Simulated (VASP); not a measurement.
Input of a VASP 6.6.1 run:

INCAR

```
SYSTEM = GaP
ALGO     = Normal         ! electronic algorithm
DIPOL    = 0.5 0.5 0.500
EDIFF    = 1E-6           ! SCF threshold, eV
ENCUT    = 520            ! plane-wave cutoff, eV
GGA      = PE             ! functional
IDIPOL   = 3            
ISIF     = 2              ! what is computed and relaxed
ISMEAR   = 0              ! smearing method
IVDW     = 12             ! dispersion correction
LASPH    = .TRUE.         ! aspherical terms in the spheres
LCHARG   = .FALSE.        ! write CHGCAR
LDIPOL   = .TRUE.       
LREAL    = .FALSE.        ! projectors in reciprocal space
LWAVE    = .FALSE.        ! write WAVECAR
NBANDS   = 16             ! bands
NELM     = 60             ! most SCF steps
PREC     = Accurate       ! precision mode
SIGMA    = 0.02           ! smearing width, eV
```

File KPOINTS:

```
k-points
0
G
  9 9 1
  0 0 0
```

POSCAR

```
GaP
1.0
    3.8862588694      0.0000000000      0.0000000000
   -1.9431294347      3.3655989066      0.0000000000
    0.0000000000      0.0000000000     28.0000000000
Ga P
1 1
Direct
    0.3333333333      0.6666666667      0.5081785714
    0.6666666667      0.3333333333      0.4918214286
```

Potentials or basis: VASP PAW PBE potentials, release 64 (Ga_d, P).

Launch:

```bash
$ cat potpaw_PBE.64/Ga_d/POTCAR potpaw_PBE.64/P/POTCAR > POTCAR
$ mpirun -np 1 vasp_std > vasp.out
```

Question: What does it give for the largest force?

Answer: 0.108 eV/Å.

Question: Predict the dispersion energy per atom.

Answer: -0.129 eV.

Forces in eV/Å, atoms in the order of the input:
```
Ga   0.000  0.000 -0.108
P    0.000  0.000  0.108
```

The PBE+D3(BJ) single point behind this (2 atoms in its input) took 2 min on one MPI rank of Intel Xeon Platinum 8375C (Ice Lake). The host was shared, so the time is rough.
